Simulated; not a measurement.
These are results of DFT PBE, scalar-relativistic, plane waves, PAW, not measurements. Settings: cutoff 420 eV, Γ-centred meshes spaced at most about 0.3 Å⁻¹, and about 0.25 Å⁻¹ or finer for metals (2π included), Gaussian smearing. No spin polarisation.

Formation energies are uncorrected and refer to the elements' standard structures at the same level.

These are static total energies at zero pressure. Only the structures computed here compete, so a lower one can exist. Weakly bound directions are ill-defined at this level, which has no dispersion term. Kohn–Sham gaps at this level usually fall short of measured ones. The reference forms of As and S are held partly by dispersion forces, which this level lacks.

A search for TiAsS3 gave 6 distinct relaxed structures. Coordination counts S atoms around As and Ti (those within 1.25 times the shortest such distance or 1.15 times the sum of covalent radii, 1.27 where that leaves under three). Cells relaxed within their symmetry can be saddle points.

Problem. What is the best candidate for TiAsS3?

Solution. The one with space group C2/m (No. 12), reached from: a cell proposed by chemical analogy. It has a = 7.144 Å, b = 10.478 Å, c = 7.125 Å, β = 113.1°, 24.5 Å³/atom, a gap of 0.61 eV on the mesh. Ti is surrounded by 2 S at 2.30 Å and 4 S at 2.53–2.59 Å; around As lie 2 S at 2.29 Å and 1 As at 2.52 Å; S on a site of symmetry 1 is surrounded by 1 As at 2.29 Å and 2 Ti at 2.53–2.59 Å; S on a site of symmetry m is surrounded by 2 Ti at 2.30 Å. Its energy over the elements is −0.719 eV/atom. A negative formation energy is needed for stability but isn't enough: competing phases decide. An observed structure of this formula, if there is one, may be missing.

Space group C2/m (No. 12). a = 7.144 Å, b = 10.478 Å, c = 7.125 Å, α = 90.00°, β = 113.06°, γ = 90.00°
```json
{"atom": "Ti", "site": "4g", "symmetry": "2", "x": "0.5000", "y": "0.1524", "z": "0.0000"}
{"atom": "As", "site": "4i", "symmetry": "m", "x": "0.0855", "y": "0.0000", "z": "0.1920"}
{"atom": "S", "site": "8j", "symmetry": "1", "x": "0.2706", "y": "0.8216", "z": "0.1932"}
{"atom": "S", "site": "4i", "symmetry": "m", "x": "0.6708", "y": "0.0000", "z": "0.2375"}
```

Problem. How much higher is the R-3 structure with 23.1 Å³/atom and coordination Ti 6, As 3 (reached from: a cell proposed by chemical analogy)?

Solution. 49 meV/atom. Its gap on the mesh is 0.34 eV. It holds As–As pairs (shortest 2.58 Å).

Problem. How much higher is the R-3 structure with 22.6 Å³/atom and coordination Ti 6, As 3 (reached from: a cell proposed by chemical analogy)?

Solution. 25 meV/atom. It has no gap on its mesh.
